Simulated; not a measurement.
TiH6: competing structures

All numbers below come from an electronic-structure code, DFT PBE, scalar-relativistic, plane waves, PAW. Settings: cutoff 420 eV, Γ-centred meshes spaced at most about 0.3 Å⁻¹, and about 0.25 Å⁻¹ or finer for metals (2π included), Gaussian smearing. Cells run with spin keep no moment; the others have no spin polarisation.

Formation energies are uncorrected and refer to the elements' standard structures at the same level (H₂ as a molecule).

These are static total energies at zero pressure. Only the structures computed here compete, so a lower one can exist. With hydrogen, zero-point motion can shift formation energies by some tens of meV/atom.

Invented guesses were relaxed alike, and ends that match in structure were merged. ΔE counts from the first row. Coordination counts H atoms around Ti (those within 1.25 times the shortest such distance or 1.15 times the sum of covalent radii, 1.27 where that leaves under three; a plus sign parts nearer from farther groups). The ends were matched against large subsets of the Crystallography Open Database and the Materials Project, so a missing match doesn't prove that a structure is unreported.

| # | reached from | type and space group | atoms | Å³/atom | coordination | ΔE (meV/atom) | gap on mesh (eV) | in databases |
| --- | --- | --- | --- | --- | --- | --- | --- | --- |
| 1 | random cell | P6/mmm (No. 191) | 7 | 4.8 | Ti 6+12 | 0 | 0.00 | no match |
| 2 | random cell | Fm-3m (No. 225) | 7 | 5.5 | Ti 12 | 42 | 0.00 | no match |
| 3 | random cell | Pm-3m (No. 221) | 7 | 5.0 | Ti 24 | 219 | 0.00 | no match |

The lowest: Space group P6/mmm (No. 191), hexagonal, a = 3.787 Å, c = 2.706 Å. Around Ti lie 6 H at 1.89 Å, 12 H at 2.33 Å and 2 Ti at 2.71 Å; H on its first site has 2 H at 1.35 Å, 2 Ti at 1.89 Å and 4 H at 1.89 Å; H on its second site is surrounded by 2 H at 1.35 Å (long against the sum of covalent radii). Its energy over the elements is +0.39 eV/atom. A positive value: parting into the elements would lower its energy. An observed structure of this formula, if there is one, may be missing.

```cif
data_structure
_symmetry_space_group_name_H-M 'P6/mmm'
_symmetry_Int_Tables_number 191
_cell_length_a 3.7868
_cell_length_b 3.7868
_cell_length_c 2.7064
_cell_angle_alpha 90.000
_cell_angle_beta 90.000
_cell_angle_gamma 120.000
_cell_volume 33.61
loop_
_atom_site_label
_atom_site_type_symbol
_atom_site_symmetry_multiplicity
_atom_site_Wyckoff_symbol
_atom_site_fract_x
_atom_site_fract_y
_atom_site_fract_z
_atom_site_occupancy
Ti1 Ti 1 b 0.00000 0.00000 0.50000 1
H1 H 3 g 0.50000 0.00000 0.50000 1
H2 H 3 f 0.50000 0.00000 0.00000 1
```

The second: Space group Fm-3m (No. 225), cubic, a = 5.363 Å. Around Ti lie 12 H at 1.90 Å; H has 2 Ti at 1.90 Å and 8 H at 1.90 Å. Counting H atoms around Ti, the first has Ti 6+12 and the second has Ti 12. Cells relaxed within their symmetry can be saddle points. Some types were kept out of the candidates beforehand, so the set may lack a known form.
